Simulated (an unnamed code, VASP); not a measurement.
**One calculation of ZrSe2, two programs**

```
Zr Se
1.0
     3.81130    0.00000    0.00000
    -1.90565    3.30068    0.00000
     0.00000    0.00000   30.81404
Zr Se
1 2
Direct
  0.00000 0.00000 0.29207
  0.33333 0.66667 0.34270
  0.66667 0.33333 0.24145
```

Alike in both runs: task single point; functional PBE; k mesh 12 × 12 × 1; no spin polarisation.

```csv
,VASP,unnamed code
version,VASP 6.6.1,unnamed code
potentials or method,"VASP PAW PBE potentials, release 64 (Zr_sv, Se)","plane waves, PAW"
plane-wave cutoff (eV),520,420
occupations,"gaussian, width 0.01 eV",fixed
valence electrons in the cell,24,44
```

```csv
,VASP,unnamed code,unnamed code less VASP
gap on the k mesh at the Fermi level (eV),0.58,0.58,+0.001
```

The two sets of potentials don't hold the same shells in valence. The unnamed code warned: «xc_potential_rough_in_thin_density».

As with any semilocal functional, this PBE gap is likely too small.

Time and hardware:

|  | VASP | unnamed code |
| --- | --- | --- |
| wall time | not given | 28 s |
| run on | 1 core | 4 threads |
| processor | AMD EPYC 7R13 (Zen 3) | AMD EPYC 9B45 (Zen 5) |
| launch command | `mpirun -np 1 vasp_std > vasp.out` | `dft run input.yaml --threads 4 --pin off --max-ram 5529MiB --backend cpu --events-out ev --progress --plain --runs-dir out` |

Each run was timed once on a shared host, so it is rough. A time includes anything else that the run computed. The unnamed code was a development build. These times show the scale of the cost.
